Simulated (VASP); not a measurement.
# CdO (Pm-3m) in VASP: notebook

The runs below take CdO through relaxation of cell and atoms, with PBE.

Program: VASP 6.6.1. These are calculated values, not measurements. Logs are shortened: lines on timing, memory, paths and dates and some standing lists are left out, and cuts for length are marked.

**1. Starting point**

Symmetry: Pm-3m, No. 221, cubic system. Conventional cell: a = 2.674 Å, b = 2.674 Å, c = 2.674 Å, α = 90.00°, β = 90.00°, γ = 90.00°. Around Cd (site symmetry m-3m) lie 8 O at 2.32 Å. O (site symmetry m-3m) is surrounded by 8 Cd at 2.32 Å.

The cell was built by a generator and needn't be a form met in nature.

**2. Relaxation of cell and atoms, PBE, target pressure 75 GPa, at which the enthalpy is minimised**

File INCAR:

```
SYSTEM = CdO
PREC = Accurate
ENCUT = 520
EDIFF = 1E-7
ISMEAR = 0
SIGMA = 0.1
LREAL = .False.
LASPH = .True.
NELM = 80
ALGO = Normal
ISIF = 3
LWAVE = .False.
LCHARG = .False.
GGA = PE
IBRION = 2
NSW = 80
EDIFFG = -0.002
PSTRESS = 750.0
```

File KPOINTS:

```
Automatic mesh
0
Gamma
  4 4 4
  0 0 0
```

File POSCAR:

```
CdO                                     
1.0
    2.6741617415     -0.0000000000      0.0000000000
   -0.0000000000      2.6741617415      0.0000000000
   -0.0000000000     -0.0000000000      2.6741617415
  Cd              O             
     1     1
Direct
     0.0000000000000000    0.0000000000000000    0.0000000000000000
     0.5000000000000000    0.5000000000000000    0.5000000000000000
```

Potentials or basis: VASP PAW PBE potentials, release 64 (Cd, O).

On the command line:

```console
> cat potpaw_PBE.64/Cd/POTCAR potpaw_PBE.64/O/POTCAR > POTCAR
> mpirun -np 1 vasp_std > vasp.out
```

OUTCAR:

```text
SYSTEM = CdO
   PREC = Accurate
   ENCUT = 520
   EDIFF = 1E-7
   ISMEAR = 0
   LREAL = .False.
   LASPH = .True.
   NELM = 80
   ISIF = 3
   GGA = PE
   IBRION = 2
   NSW = 80
   EDIFFG = -0.002
   PSTRESS = 750.0

 ion  position               nearest neighbor table
   1  0.000  0.000  0.000-   2 2.32   2 2.32   2 2.32   2 2.32   2 2.32   2 2.32   2 2.32   2 2.32

   2  0.500  0.500  0.500-   1 2.32   1 2.32   1 2.32   1 2.32   1 2.32   1 2.32   1 2.32   1 2.32

  LATTYP: Found a simple cubic cell.
 ALAT       =     2.6741617415

  Lattice vectors:

 A1 = (   2.6741617415,   0.0000000000,   0.0000000000)
 A2 = (   0.0000000000,   2.6741617415,   0.0000000000)
 A3 = (   0.0000000000,   0.0000000000,   2.6741617415)

Analysis of symmetry for initial positions (statically):
=====================================================================
 Subroutine PRICEL returns:
 Original cell was already a primitive cell.

 Routine SETGRP: Setting up the symmetry group for a
 simple cubic supercell.

 Subroutine GETGRP returns: Found 48 space group operations
 (whereof 48 operations were pure point group operations)
 out of a pool of 48 trial point group operations.

The static configuration has the point symmetry O_h .

Analysis of symmetry for dynamics (positions and initial velocities):
=====================================================================
 Subroutine PRICEL returns:
 Original cell was already a primitive cell.

 Routine SETGRP: Setting up the symmetry group for a
 simple cubic supercell.

 Subroutine GETGRP returns: Found 48 space group operations
 (whereof 48 operations were pure point group operations)
 out of a pool of 48 trial point group operations.

The dynamic configuration has the point symmetry O_h .

 Subroutine INISYM returns: Found 48 space group operations
 (whereof 48 operations are pure point group operations),
 and found     1 'primitive' translations

----------------------------------------------------------------------------------------

                                     Primitive cell

  volume of cell :      19.1233

  direct lattice vectors                    reciprocal lattice vectors
     2.674161741  0.000000000  0.000000000     0.373948959  0.000000000  0.000000000
     0.000000000  2.674161741  0.000000000     0.000000000  0.373948959  0.000000000
     0.000000000  0.000000000  2.674161741     0.000000000  0.000000000  0.373948959

  length of vectors
     2.674161741  2.674161741  2.674161741     0.373948959  0.373948959  0.373948959

  position of ions in fractional coordinates (direct lattice)
     0.000000000  0.000000000  0.000000000
     0.500000000  0.500000000  0.500000000

  ion indices of the primitive-cell ions
   primitive index   ion index
                 1           1
                 2           2

----------------------------------------------------------------------------------------

 KPOINTS: Automatic mesh

Automatic generation of k-mesh.
 Grid dimensions read from file:
 generate k-points for:    4    4    4

 Generating k-lattice:

  Cartesian coordinates                     Fractional coordinates (reciprocal lattice)
     0.093487240  0.000000000  0.000000000     0.250000000  0.000000000  0.000000000
     0.000000000  0.093487240  0.000000000     0.000000000  0.250000000  0.000000000
     0.000000000  0.000000000  0.093487240     0.000000000  0.000000000  0.250000000

  Length of vectors
     0.093487240  0.093487240  0.093487240

  Shift w.r.t. Gamma in fractional coordinates (k-lattice)
     0.000000000  0.000000000  0.000000000

 Subroutine IBZKPT returns following result:
 ===========================================

 Found     10 irreducible k-points:

 Following reciprocal coordinates:
            Coordinates               Weight
  0.000000  0.000000  0.000000      1.000000
  0.250000  0.000000  0.000000      6.000000
  0.500000  0.000000  0.000000      3.000000
  0.250000  0.250000  0.000000     12.000000
  0.500000  0.250000  0.000000     12.000000
  0.500000  0.500000  0.000000      3.000000
  0.250000  0.250000  0.250000      8.000000
  0.500000  0.250000  0.250000     12.000000
  0.500000  0.500000  0.250000      6.000000
  0.500000  0.500000  0.500000      1.000000
   k-points           NKPTS =     10   k-points in BZ     NKDIM =     10   number of bands    NBANDS=     13
   number of dos      NEDOS =    301   number of ions     NIONS =      2
   total plane-waves  NPLWV =   8000
   dimension x,y,z NGX =    20 NGY =   20 NGZ =   20
   dimension x,y,z NGXF=    40 NGYF=   40 NGZF=   40
   ions per type =               1   1
   NGX,Y,Z   is equivalent  to a cutoff of  12.43, 12.43, 12.43 a.u.
   NGXF,Y,Z  is equivalent  to a cutoff of  24.87, 24.87, 24.87 a.u.
 SYSTEM =  CdO
   PREC   = accura    normal or accurate (medium, high low for compatibility)
   ISTART =      0    job   : 0-new  1-cont  2-samecut
   ICHARG =      2    charge: 1-file 2-atom 10-const
   ISPIN  =      1    spin polarized calculation?
   LNONCOLLINEAR =      F non collinear calculations
   LSORBIT =      F    spin-orbit coupling
   LASPH  =      T    aspherical Exc in radial PAW
   ENCUT  =  520.0 eV  38.22 Ry    6.18 a.u.   4.97  4.97  4.97*2*pi/ulx,y,z
   NELM   =     80;   NELMIN=  2; NELMDL= -5     # of ELM steps
   EDIFF  = 0.1E-06   stopping-criterion for ELM
   LREAL  =      F    real-space projection
   EDIFFG = -.2E-02   stopping-criterion for IOM
   NSW    =     80    number of steps for IOM
   IBRION =      2    ionic relax: 0-MD 1-quasi-New 2-CG
   NFREE  =      1    steps in history (QN), initial steepest desc. (CG)
   ISIF   =      3    stress and relaxation
   ISYM   =      2    0-nonsym 1-usesym 2-fastsym
   POTIM  = 0.5000    time-step for ionic-motion
   TEBEG  =    0.0;   TEEND  =   0.0 temperature during run
   PSTRESS=  750.0 pullay stress
   NELECT =      18.0000    total number of electrons
   NUPDOWN=      -1.0000    fix difference up-down
   EMIN   =  10.00;   EMAX   =-10.00  energy-range for DOS
   EFERMI =   0.00;   METHOD = LEGACY
   ISMEAR =     0;   SIGMA  =   0.10  broadening in eV -4-tet -1-fermi 0-gaus
   EFERMI_NEDOS =   21; number of points for ismear=-14 and -15
   IALGO  =     38    algorithm
   IMIX   =      4    mixing-type and parameters
     AMIX     =   0.40;   BMIX     =  1.00
     AMIX_MAG =   1.60;   BMIX_MAG =  1.00
  volume/ion in A,a.u.               =       9.56        64.53
  Fermi-wavevector in a.u.,A,eV,Ry     =   1.604395  3.031867 35.022534  2.574084
  Thomas-Fermi vector in A             =   2.700907
   LORBIT       =      0    0 simple, 1 ext, 2 COOP (PROOUT), +10 PAW based schemes
   GGA     = PE    functional components
   LHFCALC =     F    Hartree Fock is set to
   AEXX    =    0.0000 exact exchange contribution
   IVDW    =     0    specifies the selected vdW correction
   LEPSILON=     F    determine dielectric tensor
   LRPA    =     F    only Hartree local field effects (RPA)
 conjugate gradient relaxation of ions
 non-spin polarized calculation
 Gauss-broadening in eV      SIGMA  =   0.10
  energy-cutoff  :      520.00
  volume of cell :       19.12
 maximum number of plane-waves:       536
 NGX is ok and might be reduce to    20
   NGX =  9   NGY =  9   NGZ =  9

 number of electron      17.9999989 magnetization

 Free energy of the ion-electron system (eV)
  ---------------------------------------------------
  ext. energy  EPLUGINS =         0.00000000
  ---------------------------------------------------
  free energy    TOTEN  =        -5.77460150 eV

  energy without entropy =       -5.77128892  energy(sigma->0) =       -5.77294521

 E-fermi :   5.3264     XC(G=0): -13.6666

 val. band max:        5.2579672783   @ k =   0.5000   0.0000   0.0000
 cond. band min:       7.9655159983   @ k =   0.2500   0.0000   0.0000
 fundamental gap:      2.7075487199
 Fermi energy:         5.3263743119

 k-point     1 :       0.0000    0.0000    0.0000
  band No.  band energies     occupation
      1     -14.1460      2.00000
      2      -4.1898      2.00000
      3      -4.1898      2.00000
      4      -1.4689      2.00000
      5      -1.4689      2.00000
      6      -1.4689      2.00000
      7       3.4137      2.00000
      8       3.4137      2.00000
      9       3.4137      2.00000
     10       4.8084      2.00000
     11      21.0990      0.00000
     12      21.0990      0.00000
     13      24.8127      0.00000

 k-point     2 :       0.2500    0.0000    0.0000
  band No.  band energies     occupation
      1     -13.5026      2.00000
      2      -4.0479      2.00000
      3      -3.9556      2.00000
      4      -2.2331      2.00000
      5      -2.2331      2.00000
      6      -1.4219      2.00000
      7       0.6645      2.00000
      8       4.3948      2.00000
      9       4.3948      2.00000
     10       7.9655      0.00000
     11      17.4853      0.00000
     12      20.7116      0.00000
     13      23.6162      0.00000

 k-point     3 :       0.5000    0.0000    0.0000
  band No.  band energies     occupation
      1     -12.6981      2.00000
      2      -4.7241      2.00000
      3      -3.9015      2.00000
      4      -2.8330      2.00000
      5      -2.8330      2.00000
      6      -1.3745      2.00000
      7       0.6029      2.00000
      8       5.2580      1.66667
      9       5.2580      1.66667
     10      10.7816      0.00000
     11      12.9193      0.00000
     12      20.2509      0.00000
     13      22.2116      0.00000
[... 81 lines left out ...]
 k-point     9 :       0.5000    0.5000    0.2500
  band No.  band energies     occupation
      1     -11.8375      2.00000
      2      -3.9160      2.00000
      3      -3.9160      2.00000
      4      -3.3062      2.00000
      5      -2.1773      2.00000
      6      -0.7527      2.00000
      7       2.2703      2.00000
      8       2.2703      2.00000
      9       4.4674      2.00000
     10      10.3663      0.00000
     11      13.9028      0.00000
     12      13.9028      0.00000
     13      23.7939      0.00000

 k-point    10 :       0.5000    0.5000    0.5000
  band No.  band energies     occupation
      1     -11.0848      2.00000
      2      -4.8049      2.00000
      3      -4.8049      2.00000
      4      -4.8049      2.00000
      5      -0.7269      2.00000
      6      -0.7269      2.00000
      7       4.5193      2.00000
      8       4.5193      2.00000
      9       4.5193      2.00000
     10      11.3631      0.00000
     11      11.3631      0.00000
     12      11.3631      0.00000
     13      18.5187      0.00000

------------------------ aborting loop because EDIFF is reached ----------------------------------------

  FORCE on cell =-STRESS in cart. coord.  units (eV):
  Direction    XX          YY          ZZ          XY          YZ          ZX
  --------------------------------------------------------------------------------------
  -------------------------------------------------------------------------------------
  Total        8.9522461      8.9522461      8.9522461     -0.0000000     -0.0000000      0.0000000
  in kB      750.0316346    750.0316346    750.0316346     -0.0000000     -0.0000000      0.0000000
  external PRESSURE =       0.0316346 kB  Pullay stress =     750.0000000 kB

 VOLUME and BASIS-vectors are now :
 -----------------------------------------------------------------------------
  energy-cutoff  :      520.00
  volume of cell :       19.12
      direct lattice vectors                 reciprocal lattice vectors
     2.674161741  0.000000000  0.000000000     0.373948959  0.000000000  0.000000000
     0.000000000  2.674161741  0.000000000     0.000000000  0.373948959  0.000000000
     0.000000000  0.000000000  2.674161741     0.000000000  0.000000000  0.373948959

 POSITION                                       TOTAL-FORCE (eV/Angst)
 -----------------------------------------------------------------------------------
      0.00000      0.00000      0.00000         0.000000      0.000000      0.000000
      1.33708      1.33708      1.33708         0.000000      0.000000      0.000000
 -----------------------------------------------------------------------------------
    total drift:                               -0.000000      0.000000      0.000000

  FREE ENERGIE OF THE ION-ELECTRON SYSTEM (eV)
  ---------------------------------------------------
  free  energy   TOTEN  =        -5.7746015040 eV

  energy  without entropy=       -5.7712889173  energy(sigma->0) =       -5.77294521

  enthalpy is  TOTEN    =         3.1772670087 eV   P V=        8.9518685127

 reached required accuracy - stopping structural energy minimisation
```

It took 3.2 s on 1 thread of AMD EPYC 7R13 (Zen 3), shared host; peak memory 0.09 GiB.

Results:

```yaml
Free_energy: -5.7746 eV
Pressure_after_relaxing: 75.0 GPa
Band_gap_on_the_k_mesh: none (metal or under the smearing width)
```

Final structure:
```xyz
2
Lattice="2.6742 0.0000 0.0000 0.0000 2.6742 0.0000 0.0000 0.0000 2.6742" Properties=species:S:1:pos:R:3 pbc="T T T"
Cd    0.0000    0.0000    0.0000
O     1.3371    1.3371    1.3371
```

Caveat: the k mesh is coarse (spacing up to 0.59 Å⁻¹), so the values aren't converged; the relaxation stopped at its first step, so nothing moved; the cell is relaxed towards a set pressure, so the enthalpy falls and the energy may rise.

**3. Relaxation of cell and atoms, PBE, target pressure 45 GPa, at which the enthalpy is minimised**

INCAR, as its differences from that of step 2:

```diff
@@ -17,2 +17,2 @@
 EDIFFG = -0.002
-PSTRESS = 750.0
+PSTRESS = 450.0
```

KPOINTS is that of step 2.

File POSCAR:

```
CdO                                     
1.0
    2.6741617415      0.0000000000      0.0000000000
    0.0000000000      2.6741617415      0.0000000000
    0.0000000000      0.0000000000      2.6741617415
  Cd              O             
     1     1
Direct
     0.0000000000000000    0.0000000000000000    0.0000000000000000
     0.5000000000000000    0.5000000000000000    0.5000000000000000
```

Potentials or basis: VASP PAW PBE potentials, release 64 (Cd, O).

On the command line:

```console
> cat potpaw_PBE.64/Cd/POTCAR potpaw_PBE.64/O/POTCAR > POTCAR
> mpirun -np 1 vasp_std > vasp.out
```

OUTCAR:

```text
SYSTEM = CdO
   PREC = Accurate
   ENCUT = 520
   EDIFF = 1E-7
   ISMEAR = 0
   LREAL = .False.
   LASPH = .True.
   NELM = 80
   ISIF = 3
   GGA = PE
   IBRION = 2
   NSW = 80
   EDIFFG = -0.002
   PSTRESS = 450.0

 ion  position               nearest neighbor table
   1  0.000  0.000  0.000-   2 2.32   2 2.32   2 2.32   2 2.32   2 2.32   2 2.32   2 2.32   2 2.32

   2  0.500  0.500  0.500-   1 2.32   1 2.32   1 2.32   1 2.32   1 2.32   1 2.32   1 2.32   1 2.32

  LATTYP: Found a simple cubic cell.
 ALAT       =     2.6741617415

  Lattice vectors:

 A1 = (   2.6741617415,   0.0000000000,   0.0000000000)
 A2 = (   0.0000000000,   2.6741617415,   0.0000000000)
 A3 = (   0.0000000000,   0.0000000000,   2.6741617415)

Analysis of symmetry for initial positions (statically):
=====================================================================
 Subroutine PRICEL returns:
 Original cell was already a primitive cell.

 Routine SETGRP: Setting up the symmetry group for a
 simple cubic supercell.

 Subroutine GETGRP returns: Found 48 space group operations
 (whereof 48 operations were pure point group operations)
 out of a pool of 48 trial point group operations.

The static configuration has the point symmetry O_h .

Analysis of symmetry for dynamics (positions and initial velocities):
=====================================================================
[... 189 lines left out ...]
 cond. band min:       4.2916711354   @ k =   0.2500   0.0000   0.0000
 fundamental gap:      1.6378647350
 Fermi energy:         2.7224318843

 k-point     1 :       0.0000    0.0000    0.0000
  band No.  band energies     occupation
      1     -14.6921      2.00000
      2      -5.6771      2.00000
      3      -5.6771      2.00000
      4      -4.0413      2.00000
      5      -4.0413      2.00000
      6      -4.0413      2.00000
      7       1.1243      2.00000
      8       1.5707      2.00000
      9       1.5707      2.00000
     10       1.5707      2.00000
     11      16.8988      0.00000
     12      16.8988      0.00000
     13      18.8204      0.00000
[... 213 lines left out ...]
  energy  without entropy=       -6.3690228779  energy(sigma->0) =       -6.37067917

  enthalpy is  TOTEN    =        -0.5384482850 eV   P V=        5.8338871845

[... ionic steps 4 to 15 ...]

--------------------------------------- Ionic step       16  -------------------------------------------

 number of electron      17.9999991 magnetization

------------------------ aborting loop because EDIFF is reached ----------------------------------------
[... 71 lines left out ...]
--------------------------------------- Ionic step       18  -------------------------------------------

 number of electron      17.9999991 magnetization

 Free energy of the ion-electron system (eV)
  ---------------------------------------------------
  ext. energy  EPLUGINS =         0.00000000
  ---------------------------------------------------
  free energy    TOTEN  =        -6.34383631 eV

  energy without entropy =       -6.34052372  energy(sigma->0) =       -6.34218001

 E-fermi :   4.4224     XC(G=0): -13.1833

 val. band max:        4.3540276167   @ k =   0.5000   0.0000   0.0000
 cond. band min:       6.6761921451   @ k =   0.2500   0.0000   0.0000
 fundamental gap:      2.3221645284
 Fermi energy:         4.4224346654

 k-point     1 :       0.0000    0.0000    0.0000
  band No.  band energies     occupation
      1     -14.3073      2.00000
      2      -4.6567      2.00000
      3      -4.6567      2.00000
      4      -2.3261      2.00000
      5      -2.3261      2.00000
      6      -2.3261      2.00000
      7       2.7887      2.00000
      8       2.7887      2.00000
      9       2.7887      2.00000
     10       3.5065      2.00000
     11      19.6941      0.00000
     12      19.6941      0.00000
     13      22.7913      0.00000
[... 175 lines left out ...]
  energy  without entropy=       -6.3405237165  energy(sigma->0) =       -6.34218001

  enthalpy is  TOTEN    =        -0.5389776944 eV   P V=        5.8048586121

 reached required accuracy - stopping structural energy minimisation
```

Wall time 23 s (1 thread of AMD EPYC 7R13 (Zen 3), shared host); peak memory 0.1 GiB.

What came out:

* Free energy: -6.3438 eV
* Relaxed volume: 10.33 Å³/atom
* Relaxed cell: a = 2.744 Å, b = 2.744 Å, c = 2.744 Å, α = 90.00°, β = 90.00°, γ = 90.00°
* Space group after relaxing (to 0.05 Å): Pm-3m (No. 221)
* Energy change on relaxing (the enthalpy is what falls): -284.6 meV/atom
* Ionic steps: 18
* Pressure after relaxing: 45.0 GPa
* Band gap on the k mesh: none (metal or under the smearing width)

The path:
```tsv
step	energy change (eV)	largest force (eV/Å)	pressure (GPa)	volume (Å³)
1	0.0000	0.0000	75.00	19.12
2	-1.0854	0.0000	3.66	24.52
3	-0.5977	0.0000	43.39	20.77
4	-0.5721	0.0000	44.84	20.68
5	-0.5631	0.0000	45.36	20.65
6	-0.5633	0.0000	45.34	20.65
7	-0.5640	0.0000	45.30	20.65
8	-0.5640	0.0000	45.30	20.65
9	-0.5640	0.0000	45.30	20.65
10	-0.5640	0.0000	45.30	20.65
11	-0.5641	0.0000	45.30	20.65
12	-0.5642	0.0000	45.30	20.65
13	-0.5645	0.0000	45.27	20.65
14	-0.5650	0.0000	45.25	20.65
15	-0.5660	0.0000	45.19	20.66
16	-0.5679	0.0000	45.07	20.66
17	-0.5719	0.0000	44.85	20.68
18	-0.5692	0.0000	45.01	20.67
```

Final structure:
```xyz
2
Lattice="2.7443 0.0000 0.0000 0.0000 2.7443 0.0000 0.0000 0.0000 2.7443" Properties=species:S:1:pos:R:3 pbc="T T T"
Cd    0.0000    0.0000    0.0000
O     1.3721    1.3721    1.3721
```

Levels at points of the mesh, in eV from the Fermi level:
```
           k point  band 6  band 7  band 8  band 9  band 10  band 11  band 12  band 13
(0.00, 0.00, 0.00)   -6.75   -1.63   -1.63   -1.63    -0.92    15.27    15.27    18.37
(0.50, 0.00, 0.00)   -6.67   -4.66   -0.07   -0.07     5.04     6.92    14.90    16.24
(0.50, 0.50, 0.00)   -6.16   -5.03   -5.03   -0.73     4.11    10.14    10.14    16.10
(0.50, 0.50, 0.50)   -6.12   -0.87   -0.87   -0.87     5.91     5.91     5.91    11.93
```

Caveat: the k mesh is coarse (spacing up to 0.59 Å⁻¹), so the values aren't converged; the cell is relaxed towards a set pressure, so the enthalpy falls and the energy may rise.
